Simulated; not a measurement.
**SbAsH, relaxation**

Input:

```yaml
crystal:
  lattice:
    - [6.144022, 0.0, 0.0]
    - [0.332053, 4.84144, 3.190866]
    - [-0.956227, -0.824386, 3.190866]
  atoms:
    - { symbol: Sb, position: [0.75337, 0.51507, 0.61913] }
    - { symbol: Sb, position: [0.24663, 0.48493, 0.38087] }
    - { symbol: As, position: [0.09445, 0.25352, 0.92048] }
    - { symbol: As, position: [0.90555, 0.74648, 0.07952] }
    - { symbol: H, position: [0.63647, 0.20036, 0.21804] }
    - { symbol: H, position: [0.36353, 0.79964, 0.78196] }
kpoints:
  mp_grid: { grid: [3, 4, 6], shift: [0.5, 0.0, 0.5] }
magnetization:
  spin_polarized: false
scf:
  occupations: { method: gaussian, width: 0.0879 }
  lower_state_search: "off"
hamiltonian:
  pseudopotentials: { kind: paw }
  xc: pbe
basis:
  ecutwfc: 420
  fft_grid_basis: typed
relax:
  max_steps: 80
  cell: { p_target: 20.0 }
  f_tol: 0.03
output:
  forces: true
  stress: true
  eigenvalues: true
  bader: true
  populations: true
  elf: true
  write_potential: true
  volumetric_format: npy
  dos:
    e_range: [-12, 8]
    de: 0.05
    projected: { site_lists: { As: [As], H: [H], Sb: [Sb] } }
checkpoint:
  read: saved_state
```

Launch command:

```bash
dft run input.yaml --threads 2 --pin off --max-ram 2560MiB --backend cpu --events-out ev --progress --plain --runs-dir out
```

Origin of the cell: a known structure type with other elements, at an estimated volume, so it need not be a known compound.

The saved state is a converged single point of the same cell.

Steps («new basis» is an SCF on plane waves selected anew at the same cell):

```
step  ΔH (meV/atom)  max force component (eV/Å)  P (GPa)  volume (Å³)  SCF iterations   step was
   1            0.0                       7.582    29.00       111.08               5   accepted
   2         -500.4                       2.621    14.48       109.58               7   accepted
   3         -741.4                       1.389    16.01       102.05               7   accepted
   4         -926.1                       1.020    18.30        95.42               8   accepted
   5        -1004.7                       0.669    20.89        90.27               7   accepted
   6        -1035.3                       0.417    22.81        87.22               7   accepted
   7        -1045.5                       0.248    24.59        84.34               7   accepted
   8        -1068.8                       0.368    20.19        86.21               6   accepted
   9        -1098.0                       0.450    19.12        86.84               7   accepted
  10        -1131.4                       0.371    21.04        86.23               7   accepted
  11        -1159.2                       0.342    21.65        86.78               7   accepted
  12        -1187.2                       0.409    17.93        89.48               7   accepted
  13        -1218.3                       0.382    17.97        89.51               7   accepted
  14        -1251.7                       0.280    17.45        88.41               7   accepted
  15        -1286.3                       0.306    18.28        86.69               7   accepted
  16        -1291.9                       0.230    23.10        83.58               6   accepted
  17        -1316.4                       0.276    20.27        84.91               7   accepted
  18        -1336.8                       0.321    21.53        83.87               6   accepted
  19        -1330.7                       0.533    22.33        83.99               7   rejected
  20        -1349.0                       0.241    19.62        84.99               9   accepted
  21        -1353.2                       0.160    19.69        85.17               6   accepted
  22        -1350.8                       0.222    20.74        85.62               7   rejected
  23        -1356.8                       0.022    19.71        85.54              10   accepted
  24        -1357.0                       0.021    20.05        85.35               4   accepted
  25        -1357.0                       0.008    20.02        85.34               5   accepted
  26        -1357.0                       0.005    20.01        85.34               5   accepted
  27        -1357.0                       0.004    20.00        85.34               5   accepted
  28        -1356.7                       0.004    20.01        85.34               6  new basis
  29        -1356.7                       0.010    19.99        85.35               4   accepted
  30        -1356.8                       0.008    19.98        85.36               5   accepted
  31        -1357.5                       0.045    19.85        85.39               7   accepted
  32        -1357.9                       0.052    19.82        85.37               5   accepted
  33        -1358.1                       0.061    19.96        85.29               4   accepted
  34        -1358.3                       0.028    19.79        85.45               5   accepted
  35        -1358.3                       0.006    20.03        85.34               4   accepted
  36        -1358.3                       0.007    19.99        85.39               4   accepted
  37        -1358.3                       0.007    19.99        85.39               6  new basis
  38        -1358.3                       0.002    19.99        85.37               5   accepted
  39        -1358.3                       0.002    19.99        85.37               4  new basis
```

Step 1, with forces in eV/Å:

```xyz
6
Lattice="6.144 0.000 0.000 0.332 4.841 3.191 -0.956 -0.824 3.191" Properties=species:S:1:pos:R:3:forces:R:3 pbc="T T T" step=1
Sb    4.208    1.983    3.619   -6.380    0.044   -1.991
Sb    1.312    2.034    2.763    6.380   -0.044    1.991
As   -0.216    0.469    3.746    1.942   -7.582   -1.418
As    5.736    3.548    2.636   -1.942    7.582    1.418
H     3.769    0.790    1.335    0.349    0.595    0.256
H     1.751    3.227    5.047   -0.349   -0.595   -0.256
```

Step 2, with forces in eV/Å:

```xyz
6
Lattice="6.121 -0.033 -0.018 0.296 4.790 3.165 -0.958 -0.825 3.190" Properties=species:S:1:pos:R:3:forces:R:3 pbc="T T T" step=2
Sb    4.044    1.911    3.546   -0.409   -1.095   -0.501
Sb    1.415    2.022    2.792    0.409    1.095    0.501
As   -0.190    0.267    3.700    0.708   -2.621   -0.533
As    5.649    3.667    2.637   -0.708    2.621    0.533
H     3.761    0.783    1.328    0.273    0.591    0.220
H     1.699    3.150    5.009   -0.273   -0.591   -0.220
```

Step 4, with forces in eV/Å:

```xyz
6
Lattice="5.973 -0.064 -0.027 0.259 4.442 2.987 -0.935 -0.791 3.059" Properties=species:S:1:pos:R:3:forces:R:3 pbc="T T T" step=4
Sb    3.977    1.468    3.299   -0.305   -0.652   -0.320
Sb    1.320    2.118    2.720    0.305    0.652    0.320
As    0.041   -0.062    3.529    1.020   -0.551    0.174
As    5.256    3.649    2.491   -1.020    0.551   -0.174
H     3.726    0.782    1.291    0.219    0.141    0.096
H     1.571    2.805    4.728   -0.219   -0.141   -0.096
```

Step 5, with forces in eV/Å:

```xyz
6
Lattice="5.833 -0.104 -0.075 0.194 4.347 2.939 -0.933 -0.776 3.033" Properties=species:S:1:pos:R:3:forces:R:3 pbc="T T T" step=5
Sb    3.859    1.256    3.180   -0.569    0.157   -0.056
Sb    1.235    2.211    2.716    0.569   -0.157    0.056
As    0.169   -0.158    3.520    0.669    0.169    0.259
As    4.925    3.625    2.376   -0.669   -0.169   -0.259
H     3.680    0.725    1.257    0.085   -0.012   -0.019
H     1.414    2.742    4.639   -0.085    0.012    0.019
```

Step 6, with forces in eV/Å:

```xyz
6
Lattice="5.583 -0.204 -0.177 0.049 4.439 2.957 -0.934 -0.747 3.027" Properties=species:S:1:pos:R:3:forces:R:3 pbc="T T T" step=6
Sb    3.599    1.166    3.129   -0.188    0.036    0.098
Sb    1.100    2.321    2.678    0.188   -0.036   -0.098
As    0.213   -0.146    3.522    0.417    0.020    0.212
As    4.486    3.634    2.286   -0.417   -0.020   -0.212
H     3.500    0.654    1.218   -0.050   -0.156   -0.064
H     1.199    2.834    4.589    0.050    0.156    0.064
```

Step 8, with forces in eV/Å:

```xyz
6
Lattice="5.343 -0.477 -0.275 -0.230 4.566 3.221 -0.910 -0.601 3.116" Properties=species:S:1:pos:R:3:forces:R:3 pbc="T T T" step=8
Sb    3.226    0.943    3.388    0.368    0.076    0.180
Sb    0.976    2.546    2.673   -0.368   -0.076   -0.180
As    0.271   -0.040    3.712   -0.307    0.210    0.032
As    3.931    3.528    2.349    0.307   -0.210   -0.032
H     3.154    0.265    1.392   -0.130   -0.237    0.131
H     1.048    3.224    4.669    0.130    0.237   -0.131
```

Step 9, with forces in eV/Å:

```xyz
6
Lattice="5.364 -0.593 -0.251 -0.308 4.512 3.271 -0.886 -0.577 3.166" Properties=species:S:1:pos:R:3:forces:R:3 pbc="T T T" step=9
Sb    3.233    0.817    3.577   -0.450    0.134   -0.073
Sb    0.938    2.524    2.608    0.450   -0.134    0.073
As    0.278    0.000    3.791    0.009    0.221    0.045
As    3.893    3.342    2.395   -0.009   -0.221   -0.045
H     3.125    0.061    1.543    0.065   -0.284    0.104
H     1.046    3.280    4.643   -0.065    0.284   -0.104
```

Step 11, with forces in eV/Å:

```xyz
6
Lattice="5.320 -0.719 -0.171 -0.368 4.459 3.429 -0.821 -0.509 3.245" Properties=species:S:1:pos:R:3:forces:R:3 pbc="T T T" step=11
Sb    3.118    0.712    3.889   -0.275   -0.130    0.027
Sb    1.013    2.519    2.613    0.275    0.130   -0.027
As    0.289    0.124    3.921    0.044    0.112   -0.342
As    3.843    3.107    2.581   -0.044   -0.112    0.342
H     3.177   -0.305    1.810    0.193   -0.094   -0.137
H     0.955    3.536    4.693   -0.193    0.094    0.137
```

Step 12, with forces in eV/Å:

```xyz
6
Lattice="5.390 -0.712 -0.175 -0.361 4.479 3.414 -0.834 -0.541 3.273" Properties=species:S:1:pos:R:3:forces:R:3 pbc="T T T" step=12
Sb    3.078    0.663    3.946   -0.164   -0.409    0.188
Sb    1.118    2.563    2.566    0.164    0.409   -0.188
As    0.251    0.194    3.845    0.058   -0.053   -0.141
As    3.944    3.032    2.666   -0.058    0.053    0.141
H     3.340   -0.465    1.846    0.091   -0.068   -0.229
H     0.856    3.690    4.666   -0.091    0.068    0.229
```

Step 13, with forces in eV/Å:

```xyz
6
Lattice="5.424 -0.739 -0.237 -0.413 4.452 3.360 -0.868 -0.561 3.275" Properties=species:S:1:pos:R:3:forces:R:3 pbc="T T T" step=13
Sb    2.983    0.521    3.921   -0.156   -0.382    0.172
Sb    1.161    2.630    2.477    0.156    0.382   -0.172
As    0.210    0.244    3.756    0.010    0.108   -0.178
As    3.934    2.907    2.642   -0.010   -0.108    0.178
H     3.395   -0.675    1.778    0.040    0.055   -0.382
H     0.748    3.827    4.620   -0.040   -0.055    0.382
```

Step 15, with forces in eV/Å:

```xyz
6
Lattice="5.518 -0.631 -0.417 -0.416 4.425 3.216 -0.991 -0.571 3.166" Properties=species:S:1:pos:R:3:forces:R:3 pbc="T T T" step=15
Sb    2.802    0.352    3.717    0.104   -0.147    0.096
Sb    1.309    2.871    2.248   -0.104    0.147   -0.096
As    0.075    0.491    3.441   -0.052   -0.248    0.306
As    4.037    2.732    2.524    0.052    0.248   -0.306
H     3.440   -0.931    1.439   -0.030   -0.241    0.168
H     0.671    4.154    4.526    0.030    0.241   -0.168
```

Step 16, with forces in eV/Å:

```xyz
6
Lattice="5.509 -0.587 -0.574 -0.463 4.455 3.175 -1.077 -0.539 3.092" Properties=species:S:1:pos:R:3:forces:R:3 pbc="T T T" step=16
Sb    2.697    0.320    3.546    0.060    0.230   -0.053
Sb    1.272    3.009    2.148   -0.060   -0.230    0.053
As   -0.020    0.586    3.348    0.075   -0.100    0.076
As    3.989    2.744    2.345   -0.075    0.100   -0.076
H     3.344   -0.960    1.272    0.005   -0.043   -0.018
H     0.625    4.290    4.421   -0.005    0.043    0.018
```

Step 17, with forces in eV/Å:

```xyz
6
Lattice="5.593 -0.419 -0.762 -0.424 4.477 3.142 -1.210 -0.578 3.116" Properties=species:S:1:pos:R:3:forces:R:3 pbc="T T T" step=17
Sb    2.716    0.455    3.400    0.016    0.196   -0.144
Sb    1.244    3.025    2.097   -0.016   -0.196    0.144
As   -0.090    0.505    3.431    0.011   -0.173   -0.092
As    4.049    2.975    2.066   -0.011    0.173    0.092
H     3.358   -0.779    1.059   -0.050   -0.276    0.068
H     0.601    4.259    4.438    0.050    0.276   -0.068
```

Step 20, with forces in eV/Å:

```xyz
6
Lattice="5.531 -0.214 -1.003 -0.391 4.530 3.153 -1.353 -0.624 3.188" Properties=species:S:1:pos:R:3:forces:R:3 pbc="T T T" step=20
Sb    2.570    0.606    3.280   -0.002    0.106    0.002
Sb    1.218    3.085    2.058    0.002   -0.106   -0.002
As   -0.194    0.476    3.464    0.041   -0.098    0.021
As    3.981    3.215    1.874   -0.041    0.098   -0.021
H     3.215   -0.718    0.869   -0.083   -0.241    0.110
H     0.573    4.409    4.469    0.083    0.241   -0.110
```

Step 21, with forces in eV/Å:

```xyz
6
Lattice="5.547 -0.165 -1.087 -0.395 4.517 3.106 -1.406 -0.663 3.210" Properties=species:S:1:pos:R:3:forces:R:3 pbc="T T T" step=21
Sb    2.549    0.627    3.197   -0.057   -0.114    0.160
Sb    1.198    3.062    2.032    0.057    0.114   -0.160
As   -0.216    0.439    3.438    0.048   -0.124   -0.027
As    3.963    3.250    1.791   -0.048    0.124    0.027
H     3.167   -0.766    0.820   -0.054   -0.130    0.115
H     0.580    4.455    4.409    0.054    0.130   -0.115
```

Step 24, with forces in eV/Å:

```xyz
6
Lattice="5.546 -0.164 -1.076 -0.388 4.499 3.094 -1.400 -0.675 3.218" Properties=species:S:1:pos:R:3:forces:R:3 pbc="T T T" step=24
Sb    2.542    0.612    3.253    0.021    0.003    0.016
Sb    1.216    3.049    1.984   -0.021   -0.003   -0.016
As   -0.192    0.406    3.405   -0.007    0.006   -0.008
As    3.951    3.254    1.832    0.007   -0.006    0.008
H     3.129   -0.810    0.854    0.004    0.009   -0.009
H     0.629    4.470    4.382   -0.004   -0.009    0.009
```

Step 31, with forces in eV/Å:

```xyz
6
Lattice="5.565 -0.188 -1.120 -0.429 4.498 3.107 -1.423 -0.664 3.229" Properties=species:S:1:pos:R:3:forces:R:3 pbc="T T T" step=31
Sb    2.553    0.605    3.245    0.001   -0.003    0.008
Sb    1.161    3.042    1.971   -0.001    0.003   -0.008
As   -0.173    0.407    3.402    0.045   -0.036    0.003
As    3.887    3.240    1.814   -0.045    0.036   -0.003
H     3.149   -0.809    0.845    0.005   -0.025    0.029
H     0.565    4.455    4.371   -0.005    0.025   -0.029
```

Step 32, with forces in eV/Å:

```xyz
6
Lattice="5.572 -0.198 -1.139 -0.446 4.500 3.112 -1.432 -0.659 3.232" Properties=species:S:1:pos:R:3:forces:R:3 pbc="T T T" step=32
Sb    2.555    0.604    3.238    0.005    0.015    0.018
Sb    1.139    3.040    1.966   -0.005   -0.015   -0.018
As   -0.165    0.408    3.399    0.012   -0.035    0.047
As    3.859    3.236    1.806   -0.012    0.035   -0.047
H     3.160   -0.810    0.838    0.000   -0.039    0.052
H     0.534    4.454    4.367    0.000    0.039   -0.052
```

Step 34, with forces in eV/Å:

```xyz
6
Lattice="5.573 -0.197 -1.147 -0.450 4.519 3.105 -1.436 -0.661 3.224" Properties=species:S:1:pos:R:3:forces:R:3 pbc="T T T" step=34
Sb    2.563    0.609    3.228   -0.010    0.020    0.004
Sb    1.124    3.051    1.955    0.010   -0.020   -0.004
As   -0.151    0.407    3.390    0.004   -0.010    0.028
As    3.838    3.254    1.793   -0.004    0.010   -0.028
H     3.176   -0.816    0.841   -0.001   -0.016    0.018
H     0.511    4.477    4.342    0.001    0.016   -0.018
```

Step 39, with forces in eV/Å:

```xyz
6
Lattice="5.575 -0.197 -1.141 -0.446 4.515 3.099 -1.434 -0.662 3.221" Properties=species:S:1:pos:R:3:forces:R:3 pbc="T T T" step=39
Sb    2.568    0.610    3.228   -0.001    0.002    0.001
Sb    1.127    3.045    1.951    0.001   -0.002   -0.001
As   -0.145    0.403    3.385    0.001    0.002    0.000
As    3.840    3.253    1.794   -0.001   -0.002    0.000
H     3.185   -0.818    0.845   -0.001    0.001   -0.001
H     0.510    4.474    4.334    0.001   -0.001    0.001
```

```
Enthalpy lowered by     : 1358.3 meV/atom
Volume change           : -23.14 %
Final pressure          : 19.99 GPa
Relaxation steps listed : 39
Gap on the mesh         : none (metal)
```

Caveats: no spin-orbit coupling, though heavy elements are present; the given cell is far from equilibrium, with atoms too close or a volume far off; the k mesh is coarse if the cell is a metal; the relaxation held the start's symmetry, so the end may be a saddle point.

It ran for 7.7 min on 2 threads of Arm Neoverse N1 (shared host), peak memory 0.51 GiB, from a saved density.
